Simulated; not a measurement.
InBAs2 as one 4-atom ordering (P-4m2) on the zincblende lattice, relaxed with r2SCAN. It is tetragonal, P-4m2 (No. 115); a = 3.758 Å, c = 5.760 Å in the conventional setting, 20.33 Å³ an atom. B is surrounded by 4 As at 2.19 Å; As is surrounded by 2 B at 2.19 Å and 2 In at 2.57 Å; In is surrounded by 4 As at 2.57 Å.

```yaml
crystal:
  lattice:
    - [3.75787, 0.00000, 0.00000]
    - [0.00000, 3.75787, 0.00000]
    - [0.00000, 0.00000, 5.75974]
  atoms:
    - { symbol: B, position: [0.00000, 0.00000, 0.00000] }
    - { symbol: As, position: [0.00000, 0.50000, 0.19438] }
    - { symbol: In, position: [0.50000, 0.50000, 0.50000] }
    - { symbol: As, position: [0.50000, 0.00000, 0.80562] }
```

3 runs of the program on this cell differ in the functional (and in the settings that go with it). Levels are in eV from each run's valence top; v1 is the last filled band, c1 the first empty one.

Run A, mean stress 0.0 GPa (compression positive):
```tsv
point	v5	v3	v1	c1	c2	c3
Γ	-4.18	-1.18	0.00	0.07	0.69	2.04
X	-5.90	-4.16	-0.77	1.25	3.77	3.96
M	-6.62	-3.92	-3.18	0.50	0.89	0.89
```

Run B, mean stress -0.6 GPa (compression positive):
```tsv
point	v5	v3	v1	c1	c2	c3
Γ	-4.37	-1.16	0.00	0.50	1.03	2.39
X	-6.22	-4.34	-0.81	1.74	4.17	4.39
M	-7.04	-4.09	-3.35	0.83	1.18	1.18
```

Run C, mean stress +2.1 GPa (compression positive):
```tsv
point	v5	v3	v1	c1	c2	c3
Γ	-4.03	-1.19	0.00	0.00	0.45	1.67
X	-5.78	-4.05	-0.73	1.00	3.42	3.57
M	-6.45	-3.77	-3.05	0.23	0.63	0.63
```

Question: Match the runs to PBE, r2SCAN, HSE06.

Answer: A is r2SCAN, B is HSE06, C is PBE. In order of the gap: PBE none (overlap 0.08), r2SCAN 0.07, HSE06 0.50 eV.

(Calculated; spin-unpolarised; the phase may be known or hypothetical.)

Spin-orbit coupling is left out, which matters wherever the heavy atoms make up the band edges.

The program warns that its thresholds are loose for a hybrid's stress.

Where bands overlap, v1 and c1 are numbered by the electron count and aren't everywhere filled or empty.

Gaps or overlaps of about a tenth of an eV are at the limit of these meshes: between the points read a gap can be smaller or closed.

The meshes of the hybrids are coarse, so their gaps aren't converged to the digits shown.

Wall time of the runs with 4 atoms in the input: PBE band structure, 7.4 s; r2SCAN single point, 10 s; PBE relaxation, 20 s; r2SCAN relaxation, 30 s; HSE06 single point, 2.7 min. They ran on 2 threads of Intel Xeon Platinum 8488C (Sapphire Rapids). Launch command: `dft run input.yaml --threads 2 --pin off --max-ram 2211MiB --backend cpu --events-out ev --progress --plain --runs-dir out`. This isn't a like-for-like benchmark. The hosts were shared with other jobs. The program was a development build.
